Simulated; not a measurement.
The calculation used an electronic-structure code, DFT PBE, scalar-relativistic, plane waves, PAW. Cutoff 420 eV, Γ-centred meshes of about 0.25 Å⁻¹ or finer for metals and 0.3 Å⁻¹ for insulators (2π included), Gaussian smearing. No spin polarisation.

Relaxed structures of Mg₅Te₃, with energies over the first row. Coordination counts Te atoms around Mg (those within 1.25 times the shortest such distance or 1.15 times the sum of covalent radii, 1.27 where that leaves under three; a plus sign parts nearer from farther groups; the shortest distance is added where it exceeds 1.18 times the sum of covalent radii; a slash parts the counts of unlike sites).

```tsv
#	form	sites	V (Å³/atom)	coordination	ΔE (meV/atom)
1	R3m	Mg 9b, 3a, 3a; Te 9b	30.4	Mg 3	0
2	Pmmm	Mg 1c, 1a, 1f, 2r; Te 2s, 1h	25.3	Mg 4/6	14
3	Pm-3m	Mg 3c, 1a, 1b; Te 3d	27.3	Mg 4/6/12 from 4.3 Å	16
4	P-62m	Mg 2d, 3g; Te 3f	25.6	Mg 4+2/6	69
5	P4/mmm	Mg 2g, 1a, 2h; Te 2h, 1b	24.9	Mg 5/8 from 3.3 Å	99
```

A further structure, relaxed alike:

```cif
data_structure
_symmetry_space_group_name_H-M 'P4/mmm'
_symmetry_Int_Tables_number 123
_cell_length_a 3.9097
_cell_length_b 3.9097
_cell_length_c 13.2695
_cell_angle_alpha 90.000
_cell_angle_beta 90.000
_cell_angle_gamma 90.000
_cell_volume 202.84
loop_
_atom_site_label
_atom_site_type_symbol
_atom_site_symmetry_multiplicity
_atom_site_Wyckoff_symbol
_atom_site_fract_x
_atom_site_fract_y
_atom_site_fract_z
_atom_site_occupancy
Mg1 Mg 2 g 0.00000 0.00000 0.87519 1
Mg2 Mg 2 g 0.00000 0.00000 0.38025 1
Mg3 Mg 1 c 0.50000 0.50000 0.00000 1
Te1 Te 2 h 0.50000 0.50000 0.21640 1
Te2 Te 1 d 0.50000 0.50000 0.50000 1
```

**Question.** Place it among the others.

**Answer.** It falls between rows 3 and 4, 48 meV/atom above row 1, with space group P4/mmm (No. 123) and 25.4 Å³/atom. Counting Te atoms around Mg, this cell has Mg 2/4/4+4 and row 1 has Mg 3. Mg on a site of symmetry 4mm has 4 Te at 3.02 Å, 6 Mg at 3.22–3.39 Å and 4 Mg at 3.91 Å; Mg on a second site of symmetry 4mm has 1 Mg at 3.18 Å, 4 Te at 3.19 Å, 1 Mg at 3.39 Å, 4 Te at 3.52 Å and 4 Mg at 3.91 Å; Mg on a site of symmetry 4/mmm is surrounded by 2 Te at 2.87 Å and 8 Mg at 3.22 Å; around Te on a site of symmetry 4mm lie 5 Mg at 2.87–3.02 Å, 4 Mg at 3.52 Å and 5 Te at 3.76–3.91 Å; 1 more site not described.

The k mesh leaves some 4 meV/atom of noise in the energy of each metallic cell. These runs have no spin–orbit coupling, which can matter for Te. Cells relaxed within their symmetry can be saddle points.

Wall times, where recorded: PBE cell relaxation (6 runs, 8 atoms), 54 s to 6.5 min each on one thread; PBE phonon run, 10 min on 3 threads. They ran on Intel Xeon Platinum 8259CL (Skylake/Cascade Lake). Launch command of the longest: `dft run input.yaml --threads 3 --pin off --max-ram 7680MiB --backend cpu --events-out ev --progress --plain --runs-dir out`. The times give a sense of scale, and aren't a controlled comparison. The hosts were shared, and the program was a development build.
